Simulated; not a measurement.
All numbers below come from DFT PBE, scalar-relativistic, plane waves, PAW. All cells share a 420 eV cutoff and Γ-centred k meshes spaced at most about 0.3 Å⁻¹ (2π included). No spin polarisation.

Temperature and zero-point effects are left out.

Two relaxed structures of Si3Ge2C5:

1.

Space group P3m1 (No. 156). a = 3.158 Å, b = 3.158 Å, c = 12.936 Å, α = 90.00°, β = 90.00°, γ = 120.00°
| atom | site | symmetry | x | y | z |
| --- | --- | --- | --- | --- | --- |
| Si | 1a | 3m. | 0.0000 | 0.0000 | 0.3977 |
| Si | 1a | 3m. | 0.0000 | 0.0000 | 0.8002 |
| Si | 1c | 3m. | 0.6667 | 0.3333 | 0.2031 |
| Ge | 1b | 3m. | 0.3333 | 0.6667 | 0.0012 |
| Ge | 1b | 3m. | 0.3333 | 0.6667 | 0.5979 |
| C | 1a | 3m. | 0.0000 | 0.0000 | 0.9467 |
| C | 1c | 3m. | 0.6667 | 0.3333 | 0.3502 |
| C | 1b | 3m. | 0.3333 | 0.6667 | 0.1563 |
| C | 1a | 3m. | 0.0000 | 0.0000 | 0.5434 |
| C | 1b | 3m. | 0.3333 | 0.6667 | 0.7532 |

2.

Space group P3m1 (No. 156). a = 3.159 Å, b = 3.159 Å, c = 12.929 Å, α = 90.00°, β = 90.00°, γ = 120.00°
```
atom  site  symmetry       x       y       z
  Si    1a       3m.  0.0000  0.0000  0.8056
  Si    1b       3m.  0.3333  0.6667  0.0008
  Si    1c       3m.  0.6667  0.3333  0.1954
  Ge    1a       3m.  0.0000  0.0000  0.3953
  Ge    1b       3m.  0.3333  0.6667  0.6029
   C    1a       3m.  0.0000  0.0000  0.9532
   C    1c       3m.  0.6667  0.3333  0.3413
   C    1b       3m.  0.3333  0.6667  0.1479
   C    1a       3m.  0.0000  0.0000  0.5491
   C    1b       3m.  0.3333  0.6667  0.7584
```

Question: Which placement of the atoms is lower in energy, and by how much?

Answer: They are level within the accuracy (2 meV/atom apart, with cell 1 the lower in these runs). The two share one framework of sites and differ in which element sits where. Cell 1 has space group P3m1 (No. 156), 11.2 Å³/atom and a gap of 1.59 eV on its mesh; cell 2 has space group P3m1 (No. 156), 11.2 Å³/atom and a gap of 1.70 eV. Counting C atoms around Ge and Si (those within 1.25 times the shortest such distance or 1.15 times the sum of covalent radii, 1.27 where that leaves under three), cell 1 and cell 2 both have Si 4, Ge 4. Even the lower one lies +0.07 eV/atom against the reference forms of the elements (uncorrected), so neither is stable at this level. In cell 1, around Si on its first site lie 4 C at 1.88–1.92 Å; Ge on its first site is surrounded by 4 C at 1.95–2.01 Å; around C on its first site lie 1 Si at 1.90 Å and 3 Ge at 1.95 Å; 7 more sites not described. In cell 2, around Si on its first site lie 4 C at 1.91–1.92 Å; around Ge on its first site lie 4 C at 1.95–1.99 Å; around C on its first site lie 4 Si at 1.91–1.92 Å; 7 more sites not described. Both come from invented guesses.

Kohn–Sham gaps at this level usually fall short of measured ones.
